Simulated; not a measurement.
## Two states of FeO

```
CELL_PARAMETERS angstrom
2.13855 2.13855 0.00000
-2.13855 2.13855 0.00000
0.00000 0.00000 4.27709
ATOMIC_POSITIONS crystal
Fe 0.00000 0.00000 0.00000
Fe 0.50000 0.50000 0.50000
O 0.00000 0.00000 0.50000
O 0.50000 0.50000 0.00000
```

The numbers come from plane-wave PAW DFT: PBE, with U_eff = 6.19 eV on Fe d (all-electron-ortho-atomic projectors), 420 eV, 7×7×5 Γ-centred k points, fermi-dirac occupations (width 0.1 eV). Nothing was relaxed.

State A: Fe1 up, Fe2 down (collinear spin). State B: Fe1 up, Fe2 up (collinear spin).

Q: Which state is lower, and how do they differ?

A: State B is lower by 2.1 meV an atom at zero smearing.

| state | free energy (meV/atom) | largest moment in a small sphere (μB) | net moment (μB/cell) | gap on mesh (eV) | pressure (GPa) | largest force (eV/Å) |
| --- | --- | --- | --- | --- | --- | --- |
| A | 2.1 | 3.48 | 0.00 | 1.76 | 20.9 | 0.00 |
| B | 0.0 | 3.50 | 8.00 | 1.40 | 20.9 | 0.00 |

Origin: a known structure type with other elements, at an estimated volume, so it need not be a known compound. Caveats: atoms or cell far from equilibrium; gaps of Fe, Co and Ni magnets come out low on these datasets; an odd or shifted mesh can miss the band edges, so this level's true gap may be smaller.

Timing: of two timed runs behind this (inputs of 4 atoms), the shorter took 50 s of wall time and the longer 60 s, on one thread (processor not recorded). The program was a development build.
